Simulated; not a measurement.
## LaP: relaxation of cell and atoms

Computed with DFT, PBE, PAW with the program's default frozen-core files, scalar-relativistic.

Command: `dft run input.yaml --threads 1 --pin off --max-ram 2048MiB --backend cpu --events-out ev --progress --plain --runs-dir out` The run took 16 s on 1 thread of Arm Neoverse V1 (shared host).

```yaml
crystal:
  lattice:
    - [0.0, 2.7941355842, 2.7941355842]
    - [2.7941355842, 0.0, 2.7941355842]
    - [2.7941355842, 2.7941355842, 0.0]
  atoms:
    - { symbol: La, position: [0.0, 0.0, 0.0] }
    - { symbol: P, position: [0.5, 0.5, 0.5] }
kpoints:
  mp_grid: { grid: [11, 11, 11] }
scf:
  occupations: { method: fermi_dirac, width: 0.08 }
hamiltonian:
  xc: pbe
  pseudopotentials: { kind: paw }
output:
  forces: true
  stress: true
relax:
  f_tol: 0.005
  max_steps: 80
  cell: {}
```

No spin–orbit coupling, which matters for the heavy atoms here.

The cell is built from the rocksalt type as a first guess.

The cutoff is 420 eV; energies and pressures of the walk include the program's estimate of the Pulay term.

Each frame lists the cell vectors (Å), then Cartesian positions (Å); symmetry keeps all forces zero. Free energies count from the first step, -7008.1309 eV.

The walk took 8 evaluations in all; steps that aren't listed are left out.

Step 1: E = 0.0 meV, P = 27.29 GPa

```
cell 0.0000 2.7941 2.7941 2.7941 0.0000 2.7941 2.7941 2.7941 0.0000
La    0.0000    0.0000    0.0000
P     2.7941    2.7941    2.7941
```

Step 2:

```
cell 0.0000 2.9303 2.9303 2.9303 0.0000 2.9303 2.9303 2.9303 0.0000
La    0.0000    0.0000    0.0000
P     2.9303    2.9303    2.9303
```

Step 3: E = -817.8 meV, P = 1.88 GPa

```
cell 0.0000 2.9995 2.9995 2.9995 0.0000 2.9995 2.9995 2.9995 0.0000
La    0.0000    0.0000    0.0000
P     2.9995    2.9995    2.9995
```

Step 4: E = -825.2 meV, P = 0.21 GPa

```
cell 0.0000 3.0209 3.0209 3.0209 0.0000 3.0209 3.0209 3.0209 0.0000
La    0.0000    0.0000    0.0000
P     3.0209    3.0209    3.0209
```

Step 5: E = -825.3 meV, P = 0.00 GPa

```
cell 0.0000 3.0237 3.0237 3.0237 0.0000 3.0237 3.0237 3.0237 0.0000
La    0.0000    0.0000    0.0000
P     3.0237    3.0237    3.0237
```

Step 6: E = -830.3 meV, P = 0.18 GPa (the cell of the step before, solved again on a basis chosen afresh, hence the jump)

Give the energy, pressure of step 2.

E = -705.4 meV, P = 8.35 GPa
```
La    0.0000    0.0000    0.0000
P     2.9303    2.9303    2.9303
```

How does the relaxation end?

It converges, with a = 6.052 Å, b = 6.052 Å, c = 6.052 Å, α = 90.00°, β = 90.00°, γ = 90.00° (conventional cell, space group Fm-3m). The last solve (on a basis chosen afresh for the final cell, so its energy is not quite comparable) gives E = -830.4 meV, P = 0.01 GPa:
```
cell 0.0000 3.0261 3.0261 3.0261 0.0000 3.0261 3.0261 3.0261 0.0000
La    0.0000    0.0000    0.0000
P     3.0261    3.0261    3.0261
```
